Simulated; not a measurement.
# NaCoO2: the cost of one run

Computed with an electronic-structure code (DFT PBE+U, scalar-relativistic, plane waves, PAW, unless a step's input says otherwise).

1 further run of the same task is left out (set aside as unsound or not needed).

### 1 The system as given

Symmetry: R-3m, No. 166, trigonal system. The conventional cell has a = 2.881 Å, b = 2.881 Å, c = 15.440 Å, α = 90.00°, β = 90.00°, γ = 120.00°. Na (site symmetry -3m) is surrounded by 6 O at 2.30 Å. Co (site symmetry -3m) is surrounded by 6 O at 1.93 Å. O (site symmetry 3m) has 3 Co at 1.93 Å and 3 Na at 2.30 Å as nearest neighbours.

As a file:

```cif
data_structure
_symmetry_space_group_name_H-M 'R-3m:H'
_symmetry_Int_Tables_number 166
_cell_length_a 2.8814
_cell_length_b 2.8814
_cell_length_c 15.4400
_cell_angle_alpha 90.000
_cell_angle_beta 90.000
_cell_angle_gamma 120.000
_cell_volume 111.01
loop_
_atom_site_label
_atom_site_type_symbol
_atom_site_symmetry_multiplicity
_atom_site_Wyckoff_symbol
_atom_site_fract_x
_atom_site_fract_y
_atom_site_fract_z
_atom_site_occupancy
Na1 Na 3 a 0.00000 0.00000 0.00000 1
Co1 Co 3 b 0.33333 0.66667 0.16667 1
O1 O 6 c 0.00000 0.00000 0.23059 1
```

The structure comes from the Materials Project (structure only).

### 5 Setting up the map

The energy is mapped over the lattice constants a and c of the conventional cell.

First coordinate, lattice constant a (and b): 5 values from 2.715 to 3.123 Å. Second coordinate, lattice constant c: 5 values from 14.46 to 16.97 Å.

Nothing else is relaxed (fractional coordinates fixed). Energies count from the relaxed crystal. Points are written as (first, second).

(The set-up runs are not shown.)

### 6 Point (2.715 Å, 15.72 Å)

File input.yaml:

```yaml
crystal:
  lattice:
    - [1.3574, 0.7836952554, 5.2390041843]
    - [-1.3574, 0.7836952554, 5.2390041843]
    - [0.0, -1.5673905108, 5.2390041843]
  atoms:
    - { symbol: Na, position: [0.0, 0.0, 0.0] }
    - { symbol: Co, position: [0.5, 0.5, 0.5] }
    - { symbol: O, position: [0.2299227892, 0.2299227892, 0.2299227892] }
    - { symbol: O, position: [0.7700772108, 0.7700772108, 0.7700772108] }
basis:
  ecutwfc: 520.0
kpoints:
  mp_grid: { grid: [12, 12, 12] }
hamiltonian:
  xc: pbe
  hubbard: { sites: [{ species: Co, l: d, u_eff: 3.32 }] }
scf:
  occupations: { method: cold, width: 0.35 }
output:
  forces: true
  stress: true
  eigenvalues: true
```

Command:

```sh
dft run input.yaml --threads 1 --pin off --max-ram 2048MiB --backend cpu --events-out ev --progress --plain --runs-dir out
```

Q: Estimate wall time and peak memory on 1 thread of Intel Xeon Platinum 8259CL at 2.50GHz (Skylake/Cascade Lake), shared host.

About 22 s, with a peak of 0.62 GiB.
